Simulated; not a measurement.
input.yaml

```yaml
crystal:
  lattice:
    - [2.4535099019, 0.0, 0.0]
    - [-1.2267549509, 2.1248019035, 0.0]
    - [0.0, 0.0, 3.9634435015]
  atoms:
    - { symbol: Mn, position: [0.3333333333, 0.6666666667, 0.25] }
    - { symbol: Mn, position: [0.6666666667, 0.3333333333, 0.75] }
hamiltonian:
  xc: pbesol
  pseudopotentials:
    kind: paw
    paw:
      Mn: "pseudopotentials/Mn.paw"
basis:
  ecutwfc: 420
  fft_grid_basis: typed
kpoints:
  mp_grid: { grid: [24, 24, 13], shift: [0, 0, 0] }
magnetization:
  spin_polarized: false
scf:
  occupations: { method: fermi_dirac, width: 0.1 }
```

Terminal output

```
Warning: the record states the generating functional pbe (its physics header spells it `PBE`), which answers neither for hamiltonian.xc's functional nor for the pbesol family's — results may be inconsistent (PPs are generated against a specific XC)
Engine: dft, aarch64-unknown-linux-gnu
Pseudopotentials: kind: paw
Pseudopotential: Mn, paw, valence charge 15, recommended cutoff 420 eV (normal) 
Functional definition: PBEsol
  exchange = pbesol_x
  correlation = pbesol_c
Crystal: 2 atoms, lattice volume = 20.662 Å³
Basis set: ecut = 420 eV, 391 PW (Γ)
Bands: 19, of which v1, the nominal top of the filled ones, is band 15 counted from 1 (14 counted from 0)
Symmetry: 24 space group operations
Space group: P63/mmc (ITA 194), of the structure as read, at distance tolerance 2.7e-5 Å
k-points: 427 of 7488
Non-local potential: Mn, projectors of the file, l = 0: 3, l = 1: 2, l = 2: 3, l = 3: 1
PAW form: soft (Blöchl's): semilocal exchange-correlation on the pseudo side does not see the compensation charge
PAW frozen core: Mn, regenerated for the run's functional, and the local potential with it (the file was generated under x = pbe(κ = 0.804, μ = 0.2195149727645171), c = pbe(β = 0.06672455060314922))
PAW one-centre angular grid: Mn, 590 points (default); XC on 64 Gauss nodes
Initial density: superposition of atomic densities (neutral atoms: chi_scale 0, normalization atom), corrected by the library's trained network
Initial wavefunctions: pseudopotential atomic-orbital guess
Functional: x = pbesol(κ = 0.804, μ = 0.12345679012345678), c = pbesol(β = 0.046)
SCF iter   1: F=—  HF=-7737.588968 eV  |F-HF|=—  |Δ(HF+E_count)|=         —  Δρ=1.48e-2  dr2=2.39e-2  ethr=1.77e-3  ⟨swp⟩=3.8  Hψ=29133  notcnv=0
SCF iter   2: F=—  HF=-7737.583975 eV  |F-HF|=—  |Δ(HF+E_count)|=   4.99e-3  Δρ=4.36e-3  dr2=1.90e-3  ethr=7.97e-5  ⟨swp⟩=2.6  Hψ=17282  notcnv=0
SCF iter   3: F=—  HF=-7737.583705 eV  |F-HF|=—  |Δ(HF+E_count)|=   2.71e-4  Δρ=9.15e-4  dr2=5.97e-5  ethr=6.32e-6  ⟨swp⟩=2.0  Hψ=11311  notcnv=0
SCF iter   4: F=—  HF=-7737.583715 eV  |F-HF|=—  |Δ(HF+E_count)|=   9.89e-6  Δρ=1.79e-4  dr2=3.46e-6  ethr=1.99e-7  ⟨swp⟩=2.0  Hψ=14242  notcnv=0
SCF iter   5: F=—  HF=-7737.583716 eV  |F-HF|=—  |Δ(HF+E_count)|=   9.27e-7  Δρ=6.69e-5  dr2=2.94e-7  ethr=1.15e-8  ⟨swp⟩=2.0  Hψ=11177  notcnv=0
SCF iter   6: F=-7737.583715 eV  HF=-7737.583715 eV  |F-HF|=1.32e-8  |Δ(HF+E_count)|=   1.34e-7  Δρ=1.26e-5  dr2=1.80e-8  ethr=3.33e-10  ⟨swp⟩=3.0  Hψ=19082  notcnv=0
SCF 1 converged in 6 iterations: F = -7737.583715 eV  dr2 = 1.80e-8
SCF converged after 6 iterations
Free energy (F): -7737.583715 eV
Harris-Foulkes:  -7737.583715 eV  (|F-HF|=1.32e-8)
Internal energy: -7737.494537 eV  (E = F + TS)
E sigma→0 (E₀):  -7737.539126 eV
Entropy (-TS):   -0.089179 eV (-44.589 meV/atom)
Fermi energy:    20.992587 eV
--- Per-component energies (eV) ---
  E_band       = -289.387736
  E_kinetic    = 620.122114
  E_local      = -3040.933306  (includes V_loc(G=0)·N_el)
  E_nonlocal   = 474.856892
  E_hartree    = 1268.484086
  E_xc         = -231.504887
  E_vxc        = -297.875643  (∫ρ·V_xc dr)
  E_paw        = -2532.526135  (= ΣΔE_a)
  E_vpaw       = -582.535869  (= ΣTr[D̂ρ^β])
  E_aug_tail   = -0.000018  (compensation charges beyond the density's cutoff)
  E_ewald      = -4296.332584
  E_core_change = 0.339301  (= ΣΔE_core)
  E_smearing   = -0.089179  (= −TS)
  E_closure    = -0.000000  (closes the sum)
  Σ components = -7737.583715   (vs F -7737.583715, Δ=0.00e0)
```

Timing: the run behind this (2 atoms in its input) needed 2.9 s of wall time on 2 threads of Arm Neoverse V2. The host was shared with other jobs. The program was a development build.
